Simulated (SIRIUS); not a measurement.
CuO:

```
Cu O
1.0
     2.55255    0.00000    0.00000
     0.00000    2.55255    0.00000
     0.00000    0.00000    2.55255
Cu O
1 1
Direct
  0.00000 0.00000 0.00000
  0.50000 0.50000 0.50000
```

Measurements of this composition are mostly on another form, of space group No. 15.

| Property | Result |
| --- | --- |
| Program | SIRIUS 7.12.0 |
| Task | relaxation of cell and atoms |
| Functional | PBE |
| Dispersion | D4 |
| Potentials or basis | PseudoDojo 0.4.1 PBE standard (scalar relativistic) |
| Cutoff | 1254 eV |
| Density cutoff | 5016 eV |
| k mesh | 5 × 5 × 5 |
| Occupations | fermi-dirac, width 0.05 eV |
| Spin | no spin polarisation |

At the start: pressure 15.4 GPa; volume 8.32 Å³/atom.

Q: Where does the relaxation end?

A: Over 4 steps the energy falls by 27.7 meV/atom and the volume is 8.92 Å³/atom (+7.3 %); space group Pm-3m (No. 221, to 0.05 Å).

Step by step:
```tsv
step	energy change (eV)	largest force (eV/Å)	pressure (GPa)	volume (Å³)
1	0.0000	0.0000	15.43	16.63
2	-0.0240	0.0000	11.24	16.92
3	-0.0551	0.0000	0.88	17.77
4	-0.0553	0.0000	0.06	17.85
```

Final structure:
```cif
data_structure
_symmetry_space_group_name_H-M 'P 1'
_symmetry_Int_Tables_number 1
_cell_length_a 2.6134
_cell_length_b 2.6134
_cell_length_c 2.6134
_cell_angle_alpha 90.000
_cell_angle_beta 90.000
_cell_angle_gamma 90.000
_cell_volume 17.85
loop_
_atom_site_label
_atom_site_type_symbol
_atom_site_fract_x
_atom_site_fract_y
_atom_site_fract_z
_atom_site_occupancy
Cu1 Cu 0.00000 0.00000 0.00000 1
O1 O 0.50000 0.50000 0.50000 1
```

Caveat: the k mesh is coarse (spacing up to 0.49 Å⁻¹), so the values aren't converged; an odd number of electrons without spin polarisation forces a metal; a magnetic or distorted state may lie lower; the run has no spin polarisation; pairwise dispersion overbinds metals, which lowers pressure and volume.

The PBE+D4 cell relaxation behind this (2 atoms in its input) needed 38 s of wall time on one thread of AMD EPYC 7B13 (Zen 3). The host was shared, so the time is rough.
